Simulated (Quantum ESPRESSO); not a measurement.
# TePd (F-43m) in Quantum ESPRESSO: equation of state

Aim: energy against volume of TePd in PBE, for its equilibrium volume and stiffness.

Everything below comes from runs of Quantum ESPRESSO 7.5. Logs are shortened: lines on timing, memory, paths and dates and some standing lists are left out, and cuts for length are marked.

**1. The crystal as given**

The structure is cubic, space group F-43m (No. 216). Conventional cell: a = 6.621 Å, b = 6.621 Å, c = 6.621 Å, α = 90.00°, β = 90.00°, γ = 90.00°. Pd (site symmetry -43m) is surrounded by 4 Te at 2.87 Å. Te (site symmetry -43m) has 4 Pd at 2.87 Å as nearest neighbours.

Measurements of this composition are mostly on another form, of space group No. 194.

**2. Single point, PBE, 34.11 Å³/atom**

The input, pw.in:

```
&CONTROL
  calculation = 'scf'
  prefix = 'pwscf'
  outdir = './tmp'
  pseudo_dir = './pseudo'
  tprnfor = .true.
  tstress = .true.
  disk_io = 'nowf'
/
&SYSTEM
  ibrav = 0
  nat = 2
  ntyp = 2
  ecutwfc = 60
  ecutrho = 440
  nbnd = 19
  occupations = 'smearing'
  smearing = 'fd'
  degauss = 0.00367493
/
&ELECTRONS
  conv_thr = 4d-10
  electron_maxstep = 120
  mixing_beta = 0.5
/
ATOMIC_SPECIES
Pd   106.4200 Pd_ONCV_PBE-1.0.oncvpsp.upf
Te   127.6000 Te_pbe_v1.uspp.F.UPF
CELL_PARAMETERS angstrom
   0.0000000000    3.2430167527    3.2430167527
   3.2430167527    0.0000000000    3.2430167527
   3.2430167527    3.2430167527    0.0000000000
ATOMIC_POSITIONS crystal
Pd     0.0000000000    0.0000000000    0.0000000000
Te     0.2500000000    0.2500000000    0.2500000000
K_POINTS automatic
7 7 7 0 0 0
```

Potentials or basis: SSSP 1.3 efficiency PBE.

Run with:

```console
> OMP_NUM_THREADS=1 pw.x -in pw.in > pw.out
```

pw.out:

```text
This program is part of the open-source Quantum ESPRESSO suite
     for quantum simulation of materials; please cite
         "P. Giannozzi et al., J. Phys.:Condens. Matter 21 395502 (2009);
         "P. Giannozzi et al., J. Phys.:Condens. Matter 29 465901 (2017);
         "P. Giannozzi et al., J. Chem. Phys. 152 154105 (2020);
     in publications or presentations arising from this work. More details at

     Message from routine setup:
     using ibrav=0 with symmetry is DISCOURAGED, use correct ibrav instead

     G-vector sticks info
     --------------------
     sticks:   dense  smooth     PW     G-vecs:    dense   smooth      PW
     Sum        2263    1237    367                71537    28811    4621

     Using Slab Decomposition

     bravais-lattice index     =            0
     lattice parameter (alat)  =       8.6669  a.u.
     unit-cell volume          =     460.3352 (a.u.)^3
     number of atoms/cell      =            2
     number of atomic types    =            2
     number of electrons       =        24.00
     number of Kohn-Sham states=           19
     kinetic-energy cutoff     =      60.0000  Ry
     charge density cutoff     =     440.0000  Ry
     scf convergence threshold =      4.0E-10
     mixing beta               =       0.5000
     number of iterations used =            8  plain     mixing
     Exchange-correlation= SLA  PW   PBE  PBE
                           (   1   4   3   4   0   0   0)

     celldm(1)=   8.666885  celldm(2)=   0.000000  celldm(3)=   0.000000
     celldm(4)=   0.000000  celldm(5)=   0.000000  celldm(6)=   0.000000

     crystal axes: (cart. coord. in units of alat)
               a(1) = (   0.000000   0.707107   0.707107 )
               a(2) = (   0.707107   0.000000   0.707107 )
               a(3) = (   0.707107   0.707107   0.000000 )

     reciprocal axes: (cart. coord. in units 2 pi/alat)
               b(1) = ( -0.707107  0.707107  0.707107 )
               b(2) = (  0.707107 -0.707107  0.707107 )
               b(3) = (  0.707107  0.707107 -0.707107 )

     PseudoPot. # 1 for Pd read from file:
     Pd_ONCV_PBE-1.0.oncvpsp.upf
     Pseudo is Norm-conserving, Zval = 18.0
     Generated using ONCVPSP code by D. R. Hamann
     Using radial grid of 1410 points,  6 beta functions with:
                l(1) =   0
                l(2) =   0
                l(3) =   1
                l(4) =   1
                l(5) =   2
                l(6) =   2

     PseudoPot. # 2 for Te read from file:
     Te_pbe_v1.uspp.F.UPF
     Pseudo is Ultrasoft + core correction, Zval =  6.0
     Generated by new atomic code, or converted to UPF format
     Using radial grid of  891 points,  5 beta functions with:
                l(1) =   0
                l(2) =   0
                l(3) =   1
                l(4) =   1
                l(5) =   2
     Q(r) pseudized with  6 coefficients,  rinner =    1.800   1.800   1.800
                                                       1.800   1.800

     atomic species   valence    mass     pseudopotential
     Pd               18.00   106.42000     Pd( 1.00)
     Te                6.00   127.60000     Te( 1.00)

     24 Sym. Ops. (no inversion) found

   Cartesian axes

     site n.     atom                  positions (alat units)
         1        Pd     tau(   1) = (   0.0000000   0.0000000   0.0000000  )
         2        Te     tau(   2) = (   0.3535534   0.3535534   0.3535534  )

     number of k points=    20  Fermi-Dirac smearing, width (Ry)=  0.0037
                       cart. coord. in units 2pi/alat
        k(    1) = (   0.0000000   0.0000000   0.0000000), wk =   0.0058309
        k(    2) = (   0.1010153   0.1010153  -0.1010153), wk =   0.0466472
        k(    3) = (   0.2020305   0.2020305  -0.2020305), wk =   0.0466472
        k(    4) = (   0.3030458   0.3030458  -0.3030458), wk =   0.0466472
        k(    5) = (   0.2020305  -0.0000000   0.0000000), wk =   0.0349854
        k(    6) = (   0.3030458   0.1010153  -0.1010153), wk =   0.1399417
        k(    7) = (   0.4040610   0.2020305  -0.2020305), wk =   0.1399417
        k(    8) = (  -0.2020305  -0.4040610   0.4040610), wk =   0.1399417
        k(    9) = (  -0.1010153  -0.3030458   0.3030458), wk =   0.1399417
        k(   10) = (  -0.0000000  -0.2020305   0.2020305), wk =   0.0699708
        k(   11) = (   0.4040610  -0.0000000   0.0000000), wk =   0.0349854
        k(   12) = (   0.5050763   0.1010153  -0.1010153), wk =   0.1399417
        k(   13) = (  -0.1010153  -0.5050763   0.5050763), wk =   0.1399417
        k(   14) = (   0.0000000  -0.4040610   0.4040610), wk =   0.0699708
        k(   15) = (   0.6060915  -0.0000000   0.0000000), wk =   0.0349854
        k(   16) = (  -0.0000000  -0.6060915   0.6060915), wk =   0.0699708
        k(   17) = (   0.4040610   0.2020305   0.0000000), wk =   0.1399417
        k(   18) = (  -0.2020305  -0.4040610   0.6060915), wk =   0.2798834
        k(   19) = (  -0.1010153  -0.5050763   0.7071068), wk =   0.1399417
        k(   20) = (   0.0000000  -0.4040610   0.6060915), wk =   0.1399417

     Dense  grid:    71537 G-vectors     FFT dimensions: (  60,  60,  60)

     Smooth grid:    28811 G-vectors     FFT dimensions: (  45,  45,  45)

     Initial potential from superposition of free atoms

     starting charge      23.9994, renormalised to      24.0000
     Starting wfcs are   14 randomized atomic wfcs +    5 random wfcs

     Self-consistent Calculation

     iteration #  1     ecut=    60.00 Ry     beta= 0.50
     Davidson diagonalization with overlap
     ethr =  1.00E-02,  avg # of iterations =  5.4

     total energy              =    -279.42636648 Ry
     estimated scf accuracy    <       0.57304963 Ry

     iteration #  2     ecut=    60.00 Ry     beta= 0.50
     Davidson diagonalization with overlap
     ethr =  2.39E-03,  avg # of iterations =  2.2

     total energy              =    -279.50661487 Ry
     estimated scf accuracy    <       1.19416410 Ry

     iteration #  3     ecut=    60.00 Ry     beta= 0.50
     Davidson diagonalization with overlap
     ethr =  2.39E-03,  avg # of iterations =  2.0

     total energy              =    -279.69257765 Ry
     estimated scf accuracy    <       0.00767314 Ry

     iteration #  4     ecut=    60.00 Ry     beta= 0.50
     Davidson diagonalization with overlap
     ethr =  3.20E-05,  avg # of iterations =  5.3

     total energy              =    -279.69453555 Ry
     estimated scf accuracy    <       0.01108131 Ry

     iteration #  5     ecut=    60.00 Ry     beta= 0.50
     Davidson diagonalization with overlap
     ethr =  3.20E-05,  avg # of iterations =  1.0

     total energy              =    -279.69542703 Ry
     estimated scf accuracy    <       0.00041834 Ry

     iteration #  6     ecut=    60.00 Ry     beta= 0.50
     Davidson diagonalization with overlap
     ethr =  1.74E-06,  avg # of iterations =  4.0

     total energy              =    -279.69542089 Ry
     estimated scf accuracy    <       0.00010433 Ry

     iteration #  7     ecut=    60.00 Ry     beta= 0.50
     Davidson diagonalization with overlap
     ethr =  4.35E-07,  avg # of iterations =  1.2

     total energy              =    -279.69543234 Ry
     estimated scf accuracy    <       0.00000268 Ry

     iteration #  8     ecut=    60.00 Ry     beta= 0.50
     Davidson diagonalization with overlap
     ethr =  1.12E-08,  avg # of iterations =  2.9

     total energy              =    -279.69543343 Ry
     estimated scf accuracy    <       0.00000022 Ry

     iteration #  9     ecut=    60.00 Ry     beta= 0.50
     Davidson diagonalization with overlap
     ethr =  9.16E-10,  avg # of iterations =  2.1

     total energy              =    -279.69543351 Ry
     estimated scf accuracy    <       0.00000009 Ry

     iteration # 10     ecut=    60.00 Ry     beta= 0.50
     Davidson diagonalization with overlap
     ethr =  3.55E-10,  avg # of iterations =  1.1

     total energy              =    -279.69543353 Ry
     estimated scf accuracy    <          2.5E-09 Ry

     iteration # 11     ecut=    60.00 Ry     beta= 0.50
     Davidson diagonalization with overlap
     ethr =  1.03E-11,  avg # of iterations =  3.0

     End of self-consistent calculation

          k = 0.0000 0.0000 0.0000 (  3695 PWs)   bands (ev):

   -78.3260 -44.0347 -44.0347 -44.0347  -5.5471   2.2819   2.2819   2.2819
     3.6464   3.6464   7.0651   7.0651   7.0651   7.7534  11.5257  11.5257
    11.5257  14.9231  16.1482

          k = 0.1010 0.1010-0.1010 (  3617 PWs)   bands (ev):

   -78.3260 -44.0348 -44.0347 -44.0347  -5.4709   2.2060   2.3220   2.3220
     3.6393   3.6393   6.0254   6.8754   6.8754   8.5650  11.4113  11.7913
    11.7913  15.3168  15.3168

          k = 0.2020 0.2020-0.2020 (  3618 PWs)   bands (ev):

   -78.3260 -44.0350 -44.0347 -44.0347  -5.2901   2.0727   2.4067   2.4067
     3.6469   3.6469   4.7708   6.4803   6.4803   8.9703  12.1224  12.1224
    12.1230  15.0716  15.3089

          k = 0.3030 0.3030-0.3030 (  3627 PWs)   bands (ev):

   -78.3259 -44.0353 -44.0347 -44.0347  -5.1341   2.0185   2.4657   2.4657
     3.6862   3.6862   3.9426   6.1721   6.1721   8.9446  12.1149  12.1149
    13.2755  15.0843  16.4985

          k = 0.2020-0.0000 0.0000 (  3623 PWs)   bands (ev):

   -78.3260 -44.0348 -44.0347 -44.0347  -5.4455   2.1533   2.3534   2.3534
     3.5969   3.6731   6.1353   6.5685   6.5685   8.9692  10.7838  12.1857
    12.1857  14.1605  16.2279

          k = 0.3030 0.1010-0.1010 (  3603 PWs)   bands (ev):

   -78.3260 -44.0350 -44.0347 -44.0347  -5.2990   2.0424   2.4259   2.4444
     3.5756   3.6953   5.1444   6.1362   6.2346   9.5881  10.8221  12.3431
    12.7047  14.2566  16.1040

          k = 0.4041 0.2020-0.2020 (  3606 PWs)   bands (ev):

   -78.3259 -44.0352 -44.0348 -44.0348  -5.1322   2.0332   2.4614   2.5192
     3.6287   3.7122   4.1524   5.8128   5.8746   9.6448  11.4915  12.6786
    12.7003  15.3325  16.4002

          k =-0.2020-0.4041 0.4041 (  3634 PWs)   bands (ev):

   -78.3259 -44.0353 -44.0348 -44.0348  -5.0781   2.1052   2.4317   2.5259
     3.6483   3.6745   3.8993   5.5211   5.9712   9.6315  11.5860  12.4970
    13.5407  15.5834  16.3037

          k =-0.1010-0.3030 0.3030 (  3616 PWs)   bands (ev):

   -78.3259 -44.0351 -44.0348 -44.0347  -5.1843   2.0822   2.4193   2.4654
     3.6084   3.6980   4.4505   5.5655   6.3689   9.6737  11.8032  12.2957
    12.3413  14.8547  16.1077

          k =-0.0000-0.2020 0.2020 (  3633 PWs)   bands (ev):

   -78.3260 -44.0349 -44.0347 -44.0347  -5.3593   2.1214   2.3741   2.3819
     3.6010   3.6715   5.4204   6.0635   6.7810   9.2904  11.3090  11.9913
    12.1545  14.5332  15.5231

          k = 0.4041-0.0000 0.0000 (  3591 PWs)   bands (ev):

   -78.3259 -44.0350 -44.0348 -44.0348  -5.2042   1.8992   2.5592   2.5592
     3.5284   3.7336   5.1378   5.6401   5.6401   9.8087  10.1446  13.4195
    13.6876  13.6876  16.4457

          k = 0.5051 0.1010-0.1010 (  3603 PWs)   bands (ev):

   -78.3259 -44.0352 -44.0349 -44.0348  -5.0716   1.8720   2.6444   2.6648
     3.5889   3.7478   4.3861   5.2188   5.3362   9.8953  10.5262  13.0514
    14.0269  15.3812  17.0179

          k =-0.1010-0.5051 0.5051 (  3596 PWs)   bands (ev):

   -78.3259 -44.0352 -44.0350 -44.0348  -5.0036   2.0581   2.5917   2.6712
     3.5630   3.6930   3.9709   4.8256   5.4516  10.0302  11.4476  13.2462
    13.6198  15.0731  16.5127

          k = 0.0000-0.4041 0.4041 (  3601 PWs)   bands (ev):

   -78.3259 -44.0352 -44.0350 -44.0348  -5.0559   2.2759   2.3205   2.5801
     3.5996   3.6199   4.2491   4.7496   5.9038  10.2413  11.6254  12.8056
    13.0323  15.1983  15.5487

          k = 0.6061-0.0000 0.0000 (  3615 PWs)   bands (ev):

   -78.3259 -44.0353 -44.0349 -44.0349  -4.9958   1.7330   2.8079   2.8079
     3.6414   3.7830   4.2795   4.9341   4.9341   9.5180  10.0065  14.6277
    15.5205  15.5205  16.6781

          k =-0.0000-0.6061 0.6061 (  3596 PWs)   bands (ev):

   -78.3259 -44.0353 -44.0349 -44.0349  -4.9653   1.8137   2.8098   2.8197
     3.7516   3.7610   3.9063   4.7139   4.9899   9.7427  10.4172  14.3456
    14.9742  15.5398  17.1061

          k = 0.4041 0.2020 0.0000 (  3615 PWs)   bands (ev):

   -78.3259 -44.0351 -44.0349 -44.0348  -5.1582   2.0039   2.4728   2.5559
     3.5773   3.7179   4.6544   5.2482   5.9931  10.3010  10.8152  11.9697
    13.5646  14.5408  17.1223

          k =-0.2020-0.4041 0.6061 (  3625 PWs)   bands (ev):

   -78.3259 -44.0352 -44.0349 -44.0348  -5.0397   2.1420   2.4018   2.6630
     3.6054   3.6754   4.0617   4.9565   5.6254  10.4696  11.2742  12.2446
    13.8754  15.0631  16.6685

          k =-0.1010-0.5051 0.7071 (  3610 PWs)   bands (ev):

   -78.3259 -44.0352 -44.0349 -44.0349  -4.9889   1.9255   2.6264   2.8148
     3.6692   3.7216   4.0999   4.6523   5.1427  10.3448  10.6143  12.9706
    14.5180  15.7156  17.4716

          k = 0.0000-0.4041 0.6061 (  3612 PWs)   bands (ev):

   -78.3259 -44.0352 -44.0350 -44.0349  -4.9749   2.1650   2.4251   2.8207
     3.5313   3.7544   4.0709   4.4563   5.2220  10.6737  11.4633  12.6423
    13.3666  15.6881  16.8133

     the Fermi energy is     5.5789 ev

!    total energy              =    -279.69543353 Ry
     estimated scf accuracy    <          3.4E-10 Ry
     smearing contrib. (-TS)   =      -0.00164295 Ry
     internal energy E=F+TS    =    -279.69379058 Ry

     The total energy is F=E-TS. E is the sum of the following terms:
     one-electron contribution =    -192.99566034 Ry
     hartree contribution      =     101.15824034 Ry
     xc contribution           =     -39.06023254 Ry
     ewald contribution        =    -148.79613803 Ry

     convergence has been achieved in  11 iterations

     Forces acting on atoms (cartesian axes, Ry/au):

     atom    1 type  1   force =     0.00000000    0.00000000    0.00000000
     atom    2 type  2   force =     0.00000000    0.00000000    0.00000000

     Total force =     0.000000     Total SCF correction =     0.000000

     Computing stress (Cartesian axis) and pressure

          total   stress  (Ry/bohr**3)                   (kbar)     P=      -78.58
  -0.00053417  -0.00000000  -0.00000000          -78.58       -0.00       -0.00
  -0.00000000  -0.00053417  -0.00000000           -0.00      -78.58       -0.00
  -0.00000000  -0.00000000  -0.00053417           -0.00       -0.00      -78.58

=------------------------------------------------------------------------------=
   JOB DONE.
=------------------------------------------------------------------------------=
```

Run time: 27 s. Hardware: 1 thread of Arm Neoverse V2, shared host; peak memory 0.22 GiB.

Results:

| Quantity | Value |
| --- | --- |
| Free energy | -3805.4502 eV |
| Pressure | -7.9 GPa |
| Band gap on the k mesh | none (metal or under the smearing width) |

**3. Single point, PBE, 34.83 Å³/atom**

Changes to pw.in since step 2:

```diff
@@ -29,5 +29,5 @@
 CELL_PARAMETERS angstrom
-   0.0000000000    3.2430167527    3.2430167527
-   3.2430167527    0.0000000000    3.2430167527
-   3.2430167527    3.2430167527    0.0000000000
+   0.0000000000    3.2658556514    3.2658556514
+   3.2658556514    0.0000000000    3.2658556514
+   3.2658556514    3.2658556514    0.0000000000
 ATOMIC_POSITIONS crystal
```

Potentials or basis: SSSP 1.3 efficiency PBE.

Run with:

```console
> OMP_NUM_THREADS=1 pw.x -in pw.in > pw.out
```

Run time: 27 s. Hardware: 1 thread of Arm Neoverse V2, shared host; peak memory 0.22 GiB.

Results (log left out):

```
Free energy            : -3805.3776 eV
Pressure               : -8.2 GPa
Band gap on the k mesh : none (metal or under the smearing width)
```

**4. Single point, PBE, 35.56 Å³/atom**

Changes to pw.in since step 3:

```diff
@@ -29,5 +29,5 @@
 CELL_PARAMETERS angstrom
-   0.0000000000    3.2658556514    3.2658556514
-   3.2658556514    0.0000000000    3.2658556514
-   3.2658556514    3.2658556514    0.0000000000
+   0.0000000000    3.2883795055    3.2883795055
+   3.2883795055    0.0000000000    3.2883795055
+   3.2883795055    3.2883795055    0.0000000000
 ATOMIC_POSITIONS crystal
```

Run with:

```console
> OMP_NUM_THREADS=1 pw.x -in pw.in > pw.out
```

Run time: 30 s. Hardware: 1 thread of Arm Neoverse V2, shared host; peak memory 0.22 GiB.

It converged, with:

```
Free energy            : -3805.3018 eV
Pressure               : -8.5 GPa
Band gap on the k mesh : none (metal or under the smearing width)
```

**5. Single point, PBE, 36.28 Å³/atom**

Changes to pw.in since step 4:

```diff
@@ -29,5 +29,5 @@
 CELL_PARAMETERS angstrom
-   0.0000000000    3.2883795055    3.2883795055
-   3.2883795055    0.0000000000    3.2883795055
-   3.2883795055    3.2883795055    0.0000000000
+   0.0000000000    3.3105989600    3.3105989600
+   3.3105989600    0.0000000000    3.3105989600
+   3.3105989600    3.3105989600    0.0000000000
 ATOMIC_POSITIONS crystal
```

Run with:

```console
> OMP_NUM_THREADS=1 pw.x -in pw.in > pw.out
```

It took 30 s on 1 thread of Arm Neoverse V2, shared host; peak memory 0.23 GiB.

The run converged. Its results:

```
Free energy            : -3805.2235 eV
Pressure               : -8.8 GPa
Band gap on the k mesh : none (metal or under the smearing width)
```

**6. Single point, PBE, 37.01 Å³/atom**

Changes to pw.in since step 5:

```diff
@@ -29,5 +29,5 @@
 CELL_PARAMETERS angstrom
-   0.0000000000    3.3105989600    3.3105989600
-   3.3105989600    0.0000000000    3.3105989600
-   3.3105989600    3.3105989600    0.0000000000
+   0.0000000000    3.3325240954    3.3325240954
+   3.3325240954    0.0000000000    3.3325240954
+   3.3325240954    3.3325240954    0.0000000000
 ATOMIC_POSITIONS crystal
```

Potentials or basis: SSSP 1.3 efficiency PBE.

Run with:

```console
> OMP_NUM_THREADS=1 pw.x -in pw.in > pw.out
```

It took 30 s on 1 thread of Arm Neoverse V2, shared host; peak memory 0.23 GiB.

It converged, with:

| Quantity | Value |
| --- | --- |
| Free energy | -3805.1433 eV |
| Pressure | -9.0 GPa |
| Band gap on the k mesh | none (metal or under the smearing width) |

**7. Single point, PBE, 37.74 Å³/atom**

Changes to pw.in since step 6:

```diff
@@ -29,5 +29,5 @@
 CELL_PARAMETERS angstrom
-   0.0000000000    3.3325240954    3.3325240954
-   3.3325240954    0.0000000000    3.3325240954
-   3.3325240954    3.3325240954    0.0000000000
+   0.0000000000    3.3541644686    3.3541644686
+   3.3541644686    0.0000000000    3.3541644686
+   3.3541644686    3.3541644686    0.0000000000
 ATOMIC_POSITIONS crystal
```

Run with:

```console
> OMP_NUM_THREADS=1 pw.x -in pw.in > pw.out
```

Run time: 30 s. Hardware: 1 thread of Arm Neoverse V2, shared host; peak memory 0.24 GiB.

Results (log left out):

```
Free energy            : -3805.0614 eV
Pressure               : -9.1 GPa
Band gap on the k mesh : none (metal or under the smearing width)
```

**8. Single point, PBE, 38.46 Å³/atom**

Changes to pw.in since step 7:

```diff
@@ -29,5 +29,5 @@
 CELL_PARAMETERS angstrom
-   0.0000000000    3.3541644686    3.3541644686
-   3.3541644686    0.0000000000    3.3541644686
-   3.3541644686    3.3541644686    0.0000000000
+   0.0000000000    3.3755291495    3.3755291495
+   3.3755291495    0.0000000000    3.3755291495
+   3.3755291495    3.3755291495    0.0000000000
 ATOMIC_POSITIONS crystal
```

Run with:

```console
> OMP_NUM_THREADS=1 pw.x -in pw.in > pw.out
```

Run time: 31 s. Hardware: 1 thread of Arm Neoverse V2, shared host; peak memory 0.24 GiB.

It converged, with:

```yaml
Free_energy: -3804.9785 eV
Pressure: -9.2 GPa
Band_gap_on_the_k_mesh: none (metal or under the smearing width)
```

**9. Equation of state, PBE**

Potentials or basis: SSSP 1.3 efficiency PBE.

No new run: the results of the series are fitted here.

Results:

| Item | Value |
| --- | --- |
| Equilibrium volume | outside the volumes run |

Energy against volume, from the lowest point:
| volume (Å³/atom) | energy (meV/atom) |
| --- | --- |
| 34.107 | 0.00 |
| 34.833 | 36.32 |
| 35.559 | 74.21 |
| 36.284 | 113.35 |
| 37.010 | 153.49 |
| 37.736 | 194.39 |
| 38.461 | 235.87 |

The run has no spin-orbit coupling, so splittings on Te are missing.
